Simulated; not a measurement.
All numbers below come from an electronic-structure code, DFT PBE, scalar-relativistic, plane waves, PAW. Settings: cutoff 420 eV, Γ-centred meshes spaced at most about 0.3 Å⁻¹, and about 0.25 Å⁻¹ or finer for metals (2π included), Gaussian smearing. No spin polarisation.

Each guess is relaxed in cell and atoms at zero pressure, on a coarse mesh first where it starts far from rest and then on a converged one. The steps can't lower the symmetry of the start, but it can rise. Energies are static (0 K, no zero-point motion).

Two unrelaxed guesses for Ga2BAs3:

Guess 1.

```xyz
12
Lattice="5.5246 0.0000 0.0000 -2.7623 4.7845 0.0000 0.0000 0.0000 8.8372" Properties=species:S:1:pos:R:3 pbc="T T T"
Ga    0.0000    3.1897    0.5523
Ga    2.7623    1.5948    4.9709
Ga    0.0000    3.1897    3.8663
Ga    2.7623    1.5948    8.2849
B     0.0000    0.0000    0.0000
B     0.0000    0.0000    4.4186
As    0.0000    1.5949    2.2093
As    4.1434    0.7974    6.6279
As    1.3811    3.9870    2.2093
As    2.7623    3.1896    6.6279
As   -1.3811    3.9870    2.2093
As    1.3812    0.7974    6.6279
```

Guess 2.

```xyz
6
Lattice="4.2771 0.0000 0.0000 -2.1385 3.7041 0.0000 0.0000 0.0000 7.9390" Properties=species:S:1:pos:R:3 pbc="T T T"
Ga    0.0000    2.4694    0.0000
Ga    2.1386    1.2347    0.0000
B     0.0000    0.0000    0.0000
As    0.0000    2.4694    3.9695
As    2.1386    1.2347    3.9695
As    0.0000    0.0000    3.9695
```

Question: Which guess leads to the lower structure, and by how much?

Answer: Guess 1 ends lower, by 101 meV/atom. Guess 1: P6_3/mmc at 19.5 Å³/atom → P6_3/mmc at 18.6 Å³/atom; Guess 2: P6/mmm at 21.0 Å³/atom → P6/mmm at 17.2 Å³/atom. Counting As atoms around B and Ga (those within 1.25 times the shortest such distance or 1.15 times the sum of covalent radii; a plus sign parts nearer from farther groups; the shortest distance is added where it is long for a bond), the end of guess 1 has Ga 3+6, B 6 and the end of guess 2 has Ga 2, B 2 from 2.6 Å. End of guess 1. Conventional cell: a = 6.408 Å, c = 6.270 Å. Around Ga lie 1 Ga at 2.58 Å, 3 As at 2.78 Å and 6 As at 3.46 Å; B has 6 As at 2.26 Å; As is surrounded by 2 B at 2.26 Å, 2 Ga at 2.78 Å and 2 As at 2.81 Å. End of guess 2. Conventional cell: a = 4.815 Å, c = 5.136 Å. Ga is surrounded by 2 As at 2.57 Å, 3 B at 2.78 Å and 3 Ga at 2.78 Å; B has 2 As at 2.57 Å and 6 Ga at 2.78 Å; As on a site of symmetry -6m2 is surrounded by 2 Ga at 2.57 Å and 6 As at 2.78 Å; 1 more site not described.

Ends held by symmetry can be saddle points. Neither end is the lowest form computed: that has Ga and B ordered on zinc blende sites, space group I-4m2 (No. 119) and lies 0.55 eV/atom below the better end. Even the lowest of the cells shown lies +0.48 eV/atom against the elements. Some types were kept out of the candidates beforehand, so the set may lack a known form.
